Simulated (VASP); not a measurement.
# CeO (F-43m) in VASP: further runs

The runs below take CeO through single point, with PBE+U, PBEsol+U.

Program: VASP 6.6.1. These are calculated values, not measurements. Logs are shortened: lines on timing, memory, paths and dates and some standing lists are left out, and cuts for length are marked.

## Step 1: Starting point

It takes space group F-43m (No. 216, cubic). The conventional cell has a = 5.266 Å, b = 5.266 Å, c = 5.266 Å, α = 90.00°, β = 90.00°, γ = 90.00°. Ce (site symmetry -43m) has 4 O at 2.28 Å as nearest neighbours. O (site symmetry -43m) has 4 Ce at 2.28 Å as nearest neighbours.

The cell comes from a database or a generator and needn't be the stable form of this composition.

## Step 2: Single point, PBE+U, non-collinear spin, random start

The input, INCAR:

```
PREC = Accurate ; ENCUT = 520
EDIFF = 1E-6 ; ISMEAR = 0
SIGMA = 0.05 ; LREAL = F
LASPH = T ; NELM = 100
ALGO = Normal ; ISIF = 2
LWAVE = F ; LCHARG = F
LNONCOLLINEAR = T ; MAGMOM = 0.277 -0.136 -0.538 0 0 0
LORBIT = 11 ; LMAXMIX = 6
LDAU = T ; LDAUTYPE = 2
LDAUL = 3 -1 ; LDAUU = 4 0
LDAUJ = 0 0 ; LDAUPRINT = 1
GGA = PE
```

The input, KPOINTS:

```
Automatic mesh
0
Gamma
  6 6 6
```

The input, POSCAR:

```
CeO
1.0
    0.0000000000      2.6331826700      2.6331826700
    2.6331826700      0.0000000000      2.6331826700
    2.6331826700      2.6331826700      0.0000000000
Ce O
1 1
Direct
    0.0000000000      0.0000000000      0.0000000000
    0.2500000000      0.2500000000      0.2500000000
```

Potentials or basis: VASP PAW PBE potentials, release 64 (Ce, O).

Launch:

```sh
$ cat potpaw_PBE.64/Ce/POTCAR potpaw_PBE.64/O/POTCAR > POTCAR
$ mpirun -np 1 vasp_ncl > vasp.out
```

OUTCAR:

```text
PREC = Accurate
   ENCUT = 520
   EDIFF = 1E-6
   ISMEAR = 0
   LREAL = F
   LASPH = T
   NELM = 100
   ISIF = 2
   LNONCOLLINEAR = T
   LORBIT = 11
   GGA = PE

 ion  position               nearest neighbor table
   1  0.000  0.000  0.000-   2 2.28   2 2.28   2 2.28   2 2.28
   2  0.250  0.250  0.250-   1 2.28   1 2.28   1 2.28   1 2.28

  LATTYP: Found a face centered cubic cell.
 ALAT       =     5.2663653400

  Lattice vectors:

 A1 = (   0.0000000000,   2.6331826700,   2.6331826700)
 A2 = (   2.6331826700,   0.0000000000,   2.6331826700)
 A3 = (   2.6331826700,   2.6331826700,   0.0000000000)

Analysis of symmetry for initial positions (statically):
=====================================================================
 Subroutine PRICEL returns:
 Original cell was already a primitive cell.

 Routine SETGRP: Setting up the symmetry group for a
 face centered cubic supercell.

 Subroutine GETGRP returns: Found 24 space group operations
 (whereof 24 operations were pure point group operations)
 out of a pool of 48 trial point group operations.

The static configuration has the point symmetry T_d .

Analysis of symmetry for dynamics (positions and initial velocities):
=====================================================================
 Subroutine PRICEL returns:
 Original cell was already a primitive cell.

 Routine SETGRP: Setting up the symmetry group for a
 face centered cubic supercell.

 Subroutine GETGRP returns: Found 24 space group operations
 (whereof 24 operations were pure point group operations)
 out of a pool of 48 trial point group operations.

The dynamic configuration has the point symmetry T_d .

Analysis of structural, dynamic, and magnetic symmetry:
=====================================================================
 Subroutine PRICEL returns:
 Original cell was already a primitive cell.

 Routine SETGRP: Setting up the symmetry group for a
[... 205 lines left out ...]
  o =  0.0349  v =  0.1105 -0.0001  0.0856  0.1760 -0.0818 -0.0000  0.1056  0.3688 -0.0001  0.2856  0.5823 -0.2701 -0.0001  0.3489      0.0000 -0.0001 -0.0000 -0.0030  0.0017  0.0000 -0.0023 -0.1746  0.0001 -0.1352 -0.2880  0.1350  0.0000 -0.1743
  o =  0.8739  v =  0.0001  0.2528 -0.0001  0.0000  0.0000 -0.0000 -0.0000  0.0004  0.9471 -0.0005  0.0001  0.0000 -0.0000  0.0001      0.0000  0.0642 -0.0000 -0.0000  0.0000  0.0000 -0.0000 -0.0001 -0.1870  0.0002  0.0001  0.0002  0.0000 -0.0001

 total charge

# of ion       s       p       d       f       tot

 number of electron      18.0000008 magnetization       0.8214200     -0.3892703     -1.5562349

 Free energy of the ion-electron system (eV)
  ---------------------------------------------------
  ext. energy  EPLUGINS =         0.00000000
  ---------------------------------------------------
  free energy    TOTEN  =       -14.69583223 eV

  energy without entropy =      -14.69389408  energy(sigma->0) =      -14.69486315

 E-fermi :   9.0008     XC(G=0): -10.6665

 val. band max:        8.9670705523   @ k =   0.5000  -0.3333   0.3333
 cond. band min:       9.0454009761   @ k =   0.0000   0.5000   0.0000
 fundamental gap:      0.0783304238
 Fermi energy:         9.0008066134

 k-point     1 :       0.0000    0.0000    0.0000
  band No.  band energies     occupation
      1     -26.7693      1.00000
      2     -26.1685      1.00000
      3     -11.1495      1.00000
      4     -11.0632      1.00000
      5      -8.9752      1.00000
      6      -8.9751      1.00000
[... 685 lines left out ...]
     25      10.9680      0.00000
     26      11.0464      0.00000

 [... further k-points ...]

------------------------ aborting loop because EDIFF is reached ----------------------------------------

  FORCE on cell =-STRESS in cart. coord.  units (eV):
  Direction    XX          YY          ZZ          XY          YZ          ZX
  --------------------------------------------------------------------------------------
  -------------------------------------------------------------------------------------
  Total        4.9772485      4.9772475      4.9772347     -0.0000536     -0.0000245      0.0000344
  in kB      218.3870844    218.3870377    218.3864756     -0.0023507     -0.0010758      0.0015082
  external PRESSURE =     218.3868659 kB  Pullay stress =       0.0000000 kB

 VOLUME and BASIS-vectors are now :
 -----------------------------------------------------------------------------
  energy-cutoff  :      520.00
  volume of cell :       36.52
      direct lattice vectors                 reciprocal lattice vectors
     0.000000000  2.633182670  2.633182670    -0.189884282  0.189884282  0.189884282
     2.633182670  0.000000000  2.633182670     0.189884282 -0.189884282  0.189884282
     2.633182670  2.633182670  0.000000000     0.189884282  0.189884282 -0.189884282

 POSITION                                       TOTAL-FORCE (eV/Angst)
 -----------------------------------------------------------------------------------
      0.00000      0.00000      0.00000        -0.000016      0.000009     -0.000037
      1.31659      1.31659      1.31659         0.000016     -0.000009      0.000037
 -----------------------------------------------------------------------------------
    total drift:                               -0.000040      0.000018     -0.000002

  FREE ENERGIE OF THE ION-ELECTRON SYSTEM (eV)
  ---------------------------------------------------
  free  energy   TOTEN  =       -14.6958322283 eV

  energy  without entropy=      -14.6938940750  energy(sigma->0) =      -14.69486315

 total charge

# of ion       s       p       d       f       tot
--------------------------------------------------
    1        2.060   5.735   0.974   1.101   9.870
    2        1.584   3.482   0.000   0.000   5.065
--------------------------------------------------
tot          3.643   9.217   0.974   1.101  14.935

 magnetization (x)

# of ion       s       p       d       f       tot
--------------------------------------------------
    1        0.004   0.014   0.138   0.423   0.580
    2        0.000  -0.007   0.000   0.000  -0.007
--------------------------------------------------
tot          0.004   0.007   0.138   0.423   0.573

 magnetization (y)

# of ion       s       p       d       f       tot
--------------------------------------------------
    1       -0.002  -0.007  -0.065  -0.201  -0.275
    2       -0.000   0.004   0.000   0.000   0.003
--------------------------------------------------
tot         -0.002  -0.003  -0.065  -0.201  -0.272

 magnetization (z)

# of ion       s       p       d       f       tot
--------------------------------------------------
    1       -0.008  -0.027  -0.261  -0.803  -1.100
    2       -0.000   0.014   0.000   0.000   0.014
--------------------------------------------------
tot         -0.008  -0.013  -0.261  -0.803  -1.086
```

OSZICAR:

```text
N       E                     dE             d eps       ncg     rms          rms(c)
DAV:   1     0.222859321123E+03    0.22286E+03   -0.76400E+03 11232   0.175E+03
DAV:   2     0.269857921027E+02   -0.19587E+03   -0.18808E+03 16000   0.333E+02
[... 12 lines left out ...]
DAV:  15    -0.146958325076E+02   -0.59227E-05   -0.90066E-05 17232   0.105E-01    0.165E-02
DAV:  16    -0.146958317872E+02    0.72039E-06   -0.43367E-05 14052   0.736E-02    0.698E-03
DAV:  17    -0.146958326991E+02   -0.91188E-06   -0.33011E-05 14664   0.639E-02    0.579E-03
DAV:  18    -0.146958329201E+02   -0.22108E-06   -0.34562E-05 13834   0.645E-02    0.405E-03
DAV:  19    -0.146958323238E+02    0.59631E-06   -0.14548E-05 13110   0.427E-02    0.306E-03
DAV:  20    -0.146958322283E+02    0.95526E-07   -0.65292E-06 14836   0.278E-02
   1 F= -.14695832E+02 E0= -.14694863E+02  d E =-.193815E-02  mag=     0.8215    -0.3892    -1.5562
```

Wall time 8 min (1 thread of Intel Xeon 6975P-C (Granite Rapids), shared host); peak memory 0.49 GiB.

What came out:

```yaml
Free_energy: -14.6958 eV
Pressure: 21.8 GPa
Band_gap_on_the_k_mesh: none (metal or under the smearing width)
Net_moment: 1.80 μB per cell
Valence_electrons_inside_the_program's_atomic_spheres: Ce 9.87; O 5.07
```

Moments on the atoms (μB; x, y, z):
```
Ce   0.58 -0.28 -1.10
O   -0.01  0.00  0.01
```

Caveat: the magnetic or orbital state may not be the lowest; spin-orbit coupling is left out, which moves the levels of the heavy elements. The state reached can hang on the start; a lower one may exist.

## Step 3: Single point, PBEsol+U, collinear spin, ferromagnetic start

The input, INCAR:

```
SYSTEM = CeO
ALGO = Normal ; EDIFF = 1E-6
ENCUT = 520 ; GGA = PS
ISIF = 2 ; ISMEAR = 0
ISPIN = 2 ; LASPH = .True.
LCHARG = .True. ; LDAU = .True.
LDAUJ = 0 0 ; LDAUL = 3 -1
LDAUPRINT = 1 ; LDAUTYPE = 2
LDAUU = 5 0 ; LELF = .True.
LMAXMIX = 6 ; LORBIT = 11
LREAL = .False. ; LVHAR = .True.
LWAVE = .False. ; MAGMOM = 1 0
NBANDS = 20 ; NELM = 150
PREC = Accurate ; SIGMA = 0.05
```

The input, KPOINTS:

```
k-points
0
Gamma
  6 6 6
  0 0 0
```

POSCAR is that of step 2.

Potentials or basis: VASP PAW PBE potentials, release 64 (Ce, O).

Launch:

```sh
$ cat potpaw_PBE.64/Ce/POTCAR potpaw_PBE.64/O/POTCAR > POTCAR
$ mpirun -np 1 vasp_std > vasp.out
```

OUTCAR:

```text
SYSTEM = CeO
   EDIFF = 1E-6
   ENCUT = 520
   GGA = PS
   ISIF = 2
   ISMEAR = 0
   ISPIN = 2
   LASPH = .True.
   LORBIT = 11
   LREAL = .False.
   NELM = 150
   PREC = Accurate

 ion  position               nearest neighbor table
   1  0.000  0.000  0.000-   2 2.28   2 2.28   2 2.28   2 2.28
   2  0.250  0.250  0.250-   1 2.28   1 2.28   1 2.28   1 2.28

  LATTYP: Found a face centered cubic cell.
 ALAT       =     5.2663653400

  Lattice vectors:

 A1 = (   0.0000000000,   2.6331826700,   2.6331826700)
 A2 = (   2.6331826700,   0.0000000000,   2.6331826700)
 A3 = (   2.6331826700,   2.6331826700,   0.0000000000)

Analysis of symmetry for initial positions (statically):
=====================================================================
 Subroutine PRICEL returns:
 Original cell was already a primitive cell.

 Routine SETGRP: Setting up the symmetry group for a
 face centered cubic supercell.

[... 613 lines left out ...]
      4      -8.5729      1.00000
      5      -8.5729      1.00000
      6       1.9694      1.00000
[... 357 lines left out ...]
     19      14.7124      0.00000
     20      15.9551      0.00000

------------------------ aborting loop because EDIFF is reached ----------------------------------------

  FORCE on cell =-STRESS in cart. coord.  units (eV):
  Direction    XX          YY          ZZ          XY          YZ          ZX
  --------------------------------------------------------------------------------------
  -------------------------------------------------------------------------------------
  Total        4.1852248      4.1852248      4.1852248     -0.0000000     -0.0000000      0.0000000
  in kB      183.6354024    183.6354024    183.6354024     -0.0000000     -0.0000000      0.0000000
  external PRESSURE =     183.6354024 kB  Pullay stress =       0.0000000 kB

 VOLUME and BASIS-vectors are now :
 -----------------------------------------------------------------------------
  energy-cutoff  :      520.00
  volume of cell :       36.52
      direct lattice vectors                 reciprocal lattice vectors
     0.000000000  2.633182670  2.633182670    -0.189884282  0.189884282  0.189884282
     2.633182670  0.000000000  2.633182670     0.189884282 -0.189884282  0.189884282
     2.633182670  2.633182670  0.000000000     0.189884282  0.189884282 -0.189884282

 POSITION                                       TOTAL-FORCE (eV/Angst)
 -----------------------------------------------------------------------------------
      0.00000      0.00000      0.00000         0.000000     -0.000000      0.000000
      1.31659      1.31659      1.31659        -0.000000      0.000000     -0.000000
 -----------------------------------------------------------------------------------
    total drift:                                0.000000      0.000000      0.000000

  FREE ENERGIE OF THE ION-ELECTRON SYSTEM (eV)
  ---------------------------------------------------
  free  energy   TOTEN  =       -15.4214106037 eV

  energy  without entropy=      -15.4203836829  energy(sigma->0) =      -15.42089714

 total charge

# of ion       s       p       d       f       tot
--------------------------------------------------
    1        2.047   5.720   1.002   1.077   9.845
    2        1.580   3.456   0.000   0.000   5.037
--------------------------------------------------
tot          3.627   9.177   1.002   1.077  14.882

 magnetization (x)

# of ion       s       p       d       f       tot
--------------------------------------------------
    1        0.008   0.026   0.208   0.912   1.154
    2       -0.001  -0.041   0.000   0.000  -0.042
--------------------------------------------------
tot          0.006  -0.015   0.208   0.912   1.112
```

Run time: 22 s. Hardware: 1 thread of Intel Xeon 6975P-C (Granite Rapids), shared host; peak memory 0.19 GiB.

Results:

| Quantity | Value |
| --- | --- |
| Free energy | -15.4214 eV |
| Pressure | 18.4 GPa |
| Band gap on the k mesh | none (metal or under the smearing width) |
| Net moment | 1.49 μB per cell |
| Site moments | Ce +1.15; O -0.04 μB |
| Valence electrons inside the program's atomic spheres | Ce 9.85; O 5.04 |

Levels at points of the mesh, in eV from the Fermi level:
Spin up:
| k point | band 7 | band 8 | band 9 | band 10 | band 11 | band 12 | band 13 | band 14 |
| --- | --- | --- | --- | --- | --- | --- | --- | --- |
| (0.00, 0.00, 0.00) | -6.89 | -6.89 | -3.39 | -0.69 | 1.69 | 1.69 | 1.69 | 2.52 |
| (0.50, 0.00, 0.00) | -6.23 | -5.45 | -2.44 | 0.24 | 1.42 | 1.55 | 1.55 | 2.35 |
| (0.50, 0.50, 0.00) | -4.88 | -4.88 | -2.42 | -0.84 | 0.74 | 2.14 | 2.14 | 2.19 |
Spin down:
```tsv
k point	band 5	band 6	band 7	band 8	band 9	band 10	band 11	band 12
(0.00, 0.00, 0.00)	-17.34	-6.80	-6.80	-6.80	-1.37	2.34	2.34	2.34
(0.50, 0.00, 0.00)	-16.55	-6.15	-6.15	-5.20	0.47	1.91	2.02	2.02
(0.50, 0.50, 0.00)	-15.87	-7.08	-4.85	-4.85	0.16	0.31	2.61	2.72
```

Eigenvalues of the final occupation matrices:
| site | spin | trace | eigenvalues |
| --- | --- | --- | --- |
| site 1 f | 1 | 1.00 | 0.01 0.01 0.01 0.02 0.02 0.02 0.90 |
| site 1 f | 2 | 0.09 | 0.01 0.01 0.01 0.01 0.01 0.01 0.03 |

Caveat: the magnetic or orbital state may not be the lowest; the PAW data sets were made with another functional, which shifts forces and pressure a little; spin-orbit coupling is left out, which moves the levels of the heavy elements. The state reached can hang on the start; a lower one may exist.
